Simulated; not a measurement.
Method: DFT PBE, scalar-relativistic, plane waves, PAW. All cells share a 420 eV cutoff and Γ-centred k meshes spaced about 0.3 Å⁻¹ or finer (0.25 for metals, 2π included). Collinear spin where magnetic atoms keep a moment.

Temperature and zero-point effects are left out.

Two relaxed structures of Zr2MnN2:

A. (ferromagnetic moments up to 4.2 μB)

```cif
data_structure
_symmetry_space_group_name_H-M 'P-3m1'
_symmetry_Int_Tables_number 164
_cell_length_a 3.5724
_cell_length_b 3.5724
_cell_length_c 7.7782
_cell_angle_alpha 90.000
_cell_angle_beta 90.000
_cell_angle_gamma 120.000
_cell_volume 85.97
loop_
_atom_site_label
_atom_site_type_symbol
_atom_site_symmetry_multiplicity
_atom_site_Wyckoff_symbol
_atom_site_fract_x
_atom_site_fract_y
_atom_site_fract_z
_atom_site_occupancy
Zr1 Zr 2 d 0.33333 0.66667 0.33064 1
Mn1 Mn 1 a 0.00000 0.00000 0.00000 1
N1 N 2 d 0.33333 0.66667 0.61981 1
```

B. (ferromagnetic moments up to 0.9 μB)

```cif
data_structure
_symmetry_space_group_name_H-M 'P4/mbm'
_symmetry_Int_Tables_number 127
_cell_length_a 6.1463
_cell_length_b 6.1463
_cell_length_c 3.0896
_cell_angle_alpha 90.000
_cell_angle_beta 90.000
_cell_angle_gamma 90.000
_cell_volume 116.71
loop_
_atom_site_label
_atom_site_type_symbol
_atom_site_symmetry_multiplicity
_atom_site_Wyckoff_symbol
_atom_site_fract_x
_atom_site_fract_y
_atom_site_fract_z
_atom_site_occupancy
Zr1 Zr 4 g 0.16300 0.66300 0.00000 1
Mn1 Mn 2 b 0.50000 0.50000 0.50000 1
N1 N 4 h 0.34429 0.84429 0.50000 1
```

Question: Which would you expect to be lower, and how large is the difference?

Answer: B is lower, by 102 meV/atom. A has space group P-3m1 (No. 164), 17.2 Å³/atom and no gap on its mesh; B has space group P4/mbm (No. 127), 11.7 Å³/atom and no gap. Counting N atoms around Mn and Zr (those within 1.25 times the shortest such distance or 1.15 times the sum of covalent radii, 1.27 where that leaves under three; a plus sign parts nearer from farther groups; the shortest distance is added where it exceeds 1.18 times the sum of covalent radii), A has Zr 4, Mn 6 from 3.6 Å and B has Zr 2+4, Mn 4. The denser one is the lower, and pressure would at first widen the difference. Both come from trial cells of a structure search, whose lowest cell (I4/mmm, 16.1 Å³/atom) lies 51 meV/atom below the lower of the two.

Another magnetic order may lie lower. Cells relaxed within their symmetry can be saddle points. Some candidate types were left out of the draw beforehand, so a known form may be missing.

Cost: 3 of the runs behind this (PBE cell relaxation; inputs of 5 to 10 atoms) took 1.7 to 8.2 min of wall time each, on one thread of Intel Xeon Platinum 8375C (Ice Lake). Launch command: `dft run input.yaml --threads 1 --pin off --max-ram 2560MiB --backend cpu --events-out ev --progress --plain --runs-dir out`. The hosts were shared with other jobs. The program was a development build.
